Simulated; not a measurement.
GeRh₂: input and output

input.yaml

```yaml
crystal:
  lattice:
    - [5.949461, 0.0, 0.0]
    - [0.0, 4.368792, 0.0]
    - [0.0, 0.0, 8.166788]
  atoms:
    - { symbol: Rh, position: [0.167, 0.25, 0.577] }
    - { symbol: Rh, position: [0.333, 0.75, 0.077] }
    - { symbol: Rh, position: [0.667, 0.25, 0.923] }
    - { symbol: Rh, position: [0.833, 0.75, 0.423] }
    - { symbol: Rh, position: [0.026, 0.25, 0.2] }
    - { symbol: Rh, position: [0.474, 0.75, 0.7] }
    - { symbol: Rh, position: [0.526, 0.25, 0.3] }
    - { symbol: Rh, position: [0.974, 0.75, 0.8] }
    - { symbol: Ge, position: [0.73, 0.25, 0.6] }
    - { symbol: Ge, position: [0.77, 0.75, 0.1] }
    - { symbol: Ge, position: [0.23, 0.25, 0.9] }
    - { symbol: Ge, position: [0.27, 0.75, 0.4] }
  symmetry: { tolerance: 0.0003 }
kpoints:
  mp_grid: { grid: [6, 8, 4], shift: [0, 0, 0] }
  band_path:
    path:
      - [0.0, 0.0, 0.0]
      - [0.5, 0.0, 0.0]
      - [0.5, 0.5, 0.0]
      - [0.0, 0.5, 0.0]
      - [0.0, 0.0, 0.0]
      - [0.0, 0.0, 0.5]
      - [0.5, 0.0, 0.5]
      - [0.5, 0.5, 0.5]
      - [0.0, 0.5, 0.5]
      - [0.0, 0.0, 0.5]
      - [0.5, 0.0, 0.0]
    npoints: 6
magnetization:
  spin_polarized: false
scf:
  occupations: { method: fermi_dirac, width: 0.1206 }
  lower_state_search: "off"
  max_iter: 200
hamiltonian:
  pseudopotentials: { kind: paw }
  xc: pbe
basis:
  ecutwfc: 420
  fft_grid_basis: typed
output:
  forces: true
  stress: true
  eigenvalues: true
  bader: true
  populations: true
  elf: true
  write_potential: true
  volumetric_format: npy
  dos:
    e_range: [-12, 8]
    de: 0.05
    projected: { site_lists: { Ge: [Ge], Rh: [Rh] } }
checkpoint:
  read: saved_state
```

The saved state is an earlier solution for the same cell, perhaps on another mesh. 

Output (shortened):

```
Free energy (F): -68404.6384 eV
Harris-Foulkes:  -68404.6384 eV  (|F-HF|=2.46e-8)
Internal energy: -68404.0495 eV  (E = F + TS)
E sigma→0 (E₀):  -68404.3439 eV
Entropy (-TS):   -0.5890 eV (-49.080 meV/atom)
Fermi energy:    14.4818 eV
--- Forces (eV/Å), atoms counted from 1 ---
  atom   1  Rh    -0.2690     0.0000    -0.0382
  atom   2  Rh     0.2690     0.0000    -0.0382
  atom   3  Rh    -0.2690     0.0000     0.0382
  atom   4  Rh     0.2690     0.0000     0.0382
  atom   5  Rh    -0.1554     0.0000    -0.2271
  atom   6  Rh     0.1554     0.0000    -0.2271
  atom   7  Rh    -0.1554     0.0000     0.2271
  atom   8  Rh     0.1554     0.0000     0.2271
  atom   9  Ge     0.0345     0.0000    -0.0059
  atom  10  Ge    -0.0345     0.0000    -0.0059
  atom  11  Ge     0.0345     0.0000     0.0059
  atom  12  Ge    -0.0345     0.0000     0.0059
--- Stress (GPa, compression-positive) ---
      -23.8957       0.0000       0.0000
        0.0000     -25.9670       0.0000
        0.0000       0.0000     -26.3115
  P = ⅓ Tr σ = -25.3914 GPa (-253.914 kbar)
--- Löwdin populations: 12 sites ---
  site symbol       q [e]
     0     Rh     16.8398
     1     Rh     16.8398
     2     Rh     16.8398
     3     Rh     16.8398
     4     Rh     16.8294
     5     Rh     16.8294
     6     Rh     16.8294
     7     Rh     16.8294
     8     Ge     14.1483
     9     Ge     14.1483
    10     Ge     14.1483
    11     Ge     14.1483
  spilling = 0.0038 (of n_electrons = 192.0000)
--- Bader charges: 12 sites ---
  site symbol  charge [e]  shift [e]
     0     Rh     -0.2283     0.0005
     1     Rh     -0.2283     0.0005
     2     Rh     -0.2283     0.0005
     3     Rh     -0.2283     0.0005
     4     Rh     -0.1255     0.0000
     5     Rh     -0.1255     0.0000
     6     Rh     -0.1255     0.0000
     7     Rh     -0.1255     0.0000
     8     Ge      0.3538     0.0005
     9     Ge      0.3537     0.0005
    10     Ge      0.3538     0.0005
    11     Ge      0.3538     0.0005
```

Absolute energies hang on the potentials; compare differences alone.

Origin: a known structure type with other elements, at an estimated volume, so it need not be a known compound. Caveats: many states at the Fermi level without spin polarisation, so a magnetic state may lie lower; atoms or cell far from equilibrium.

Timing: the run behind this (12 atoms in its input) took 2 min of wall time on one thread (processor not recorded). The program was a development build.
